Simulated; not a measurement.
# LaSbTe: reading a single point

```yaml
crystal:
  lattice:
    - [19.37272, 0.00000, 0.00000]
    - [0.00000, 4.42796, 0.00000]
    - [0.00000, 0.00000, 4.44220]
  atoms:
    - { symbol: Sb, position: [0.50068, 0.75000, 0.23410] }
    - { symbol: Sb, position: [0.99932, 0.25000, 0.73410] }
    - { symbol: Sb, position: [0.00068, 0.75000, 0.26590] }
    - { symbol: Sb, position: [0.49932, 0.25000, 0.76590] }
    - { symbol: La, position: [0.36143, 0.25000, 0.26390] }
    - { symbol: La, position: [0.13857, 0.75000, 0.76390] }
    - { symbol: La, position: [0.86143, 0.25000, 0.23610] }
    - { symbol: La, position: [0.63857, 0.75000, 0.73610] }
    - { symbol: Te, position: [0.18658, 0.25000, 0.26390] }
    - { symbol: Te, position: [0.31342, 0.75000, 0.76390] }
    - { symbol: Te, position: [0.68658, 0.25000, 0.23610] }
    - { symbol: Te, position: [0.81342, 0.75000, 0.73610] }
```

The numbers come from plane-wave PAW DFT: PBE, no spin polarisation, 420 eV, 2×8×8 Γ-centred k points, fermi-dirac occupations (width 0.1 eV). Nothing was relaxed.

What is the formation energy?

-1.28 eV an atom against the elements' usual phases (free molecules for gases, crystals otherwise, with no correction for O₂ or N₂), so it is bound against them; other compounds may still compete. Relaxing would lower it.

Is there a gap?

It is a metal, with about 0.86 states/eV a cell as the mean within 0.25 eV of the Fermi level, mostly Te p (49 %) and Sb p (28 %).

What does the stress say?

The pressure is -0.3 GPa (compression positive), so with the atoms held at these fractions the cell is close to zero pressure.

Which atom feels the largest force, and which way?

The largest is on La5 (and as large on other atoms): 0.07 eV/Å, components (-0.07, 0.00, -0.02). It makes 63° with the line to a nearest neighbour, Te10 at 3.27 Å.

How is the charge shared?

Bader charges in e: La +1.54, Sb -0.48, Te -1.06. In the mean La gives up most and Te takes most.

Describe some of the short contacts.

Sb–Sb at 3.04 Å: least valence density 0.27 e/Å³ and ELF 0.54 there. La–Te at 3.27 Å: least valence density 0.20 e/Å³ and ELF 0.25 there. Sb–La at 3.47 Å: least valence density 0.14 e/Å³ and ELF 0.18 there. These are pseudo-fields; inside the PAW spheres they differ from the all-electron ones.

Origin: a known structure type with other elements, at an estimated volume, so it need not be a known compound. Caveats: f levels without a U or exact exchange are poorly placed.

Run time, from a saved density: 4.6 min on 1 thread of Intel(R) Xeon(R) Platinum 8488C (Sapphire Rapids), on a shared host, peak memory 2.1 GiB. The time holds forces, stress, Bader, DOS, bands, ELF.
